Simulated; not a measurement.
A free-standing Janus 1T monolayer of ZrSSe, relaxed with r2SCAN: 6 runs in a plane-wave code, each a construction of maximally localised Wannier functions. The sheet's in-plane cell has a = 3.751 Å, b = 3.751 Å (γ = 120.0°), and its outermost atoms lie 2.99 Å apart along the normal. Around Zr lie 3 S at 2.57 Å and 3 Se at 2.70 Å; around S lie 3 Zr at 2.57 Å; around Se lie 3 Zr at 2.70 Å. Note: simulated data, non-magnetic, for a generated structure that need not be the stable one.

```yaml
crystal:
  lattice:
    - [3.75082, 0.00000, 0.00000]
    - [-1.87541, 3.24830, 0.00000]
    - [0.00000, 0.00000, 30.62549]
  atoms:
    - { symbol: Zr, position: [0.00000, 0.00000, 0.29643] }
    - { symbol: S, position: [0.33333, 0.66667, 0.34145] }
    - { symbol: Se, position: [0.66667, 0.33333, 0.24374] }
```
Two periodic directions, a and b.

Windows count from the top of the filled bands; a dash means that no such window was set (without an outer window there is no disentanglement).

| functional | SCF mesh | trial orbitals | functions | mesh | window (eV) | frozen (eV) | Ω total (Å²) | Ω invariant (Å²) | largest spread (Å²) | least projectability | interpolation miss of the model's filled bands (eV, to the nearest computed level) |
| --- | --- | --- | --- | --- | --- | --- | --- | --- | --- | --- | --- |
| PBE | 6×6×1 | S s, S p, Se s, Se p | 8 | 12×12×1 | – | – | 16.20 | 14.02 | 2.33 | 0.72 | 0.005 |
| PBE | 6×6×1 | S p, Se p | 6 | 6×6×1 | – | – | 15.37 | 14.77 | 2.85 | 0.72 | 0.050 |
| r2SCAN | 6×6×1 | S s, S p, Se s, Se p | 8 | 6×6×1 | – | – | 14.63 | 12.49 | 2.05 | 0.72 | 0.047 |
| r2SCAN | 6×6×1 | S p, Se p | 6 | 6×6×1 | – | – | 14.85 | 14.31 | 2.74 | 0.72 | 0.040 |
| PBE+SOC | 6×6×1 | S s, S p, Se s, Se p | 16 | 6×6×1 | – | – | 30.39 | 25.96 | 2.14 | 0.71 | – |

**Question.** Estimate from these rows what the further settings give.
```tsv
functional	SCF mesh	trial orbitals	functions	mesh	window (eV)	frozen (eV)
PBE	6×6×1	S s, S p, Se s, Se p	8	6×6×1	–	–
```

**Answer.**

| functional | SCF mesh | trial orbitals | functions | mesh | window (eV) | frozen (eV) | Ω total (Å²) | Ω invariant (Å²) | largest spread (Å²) | least projectability | interpolation miss of the model's filled bands (eV, to the nearest computed level) |
| --- | --- | --- | --- | --- | --- | --- | --- | --- | --- | --- | --- |
| PBE | 6×6×1 | S s, S p, Se s, Se p | 8 | 6×6×1 | – | – | 15.19 | 12.98 | 2.14 | 0.72 | 0.058 |

For S s, S p, Se s, Se p with PBE the spread goes 15.19 Å² (6×6×1), 16.20 Å² (12×12×1): finite differences on a coarse mesh understate it.

Only the levels marked +SOC include spin-orbit coupling.

Timing: 6 timed runs behind this (inputs of 3 atoms) took 3.1 to 12 s of wall time each (median 4.6 s), on one NVIDIA H100 GPU, with 2 threads of AMD EPYC 7R13 (Zen 3). The hosts were shared, and the program was a development build.
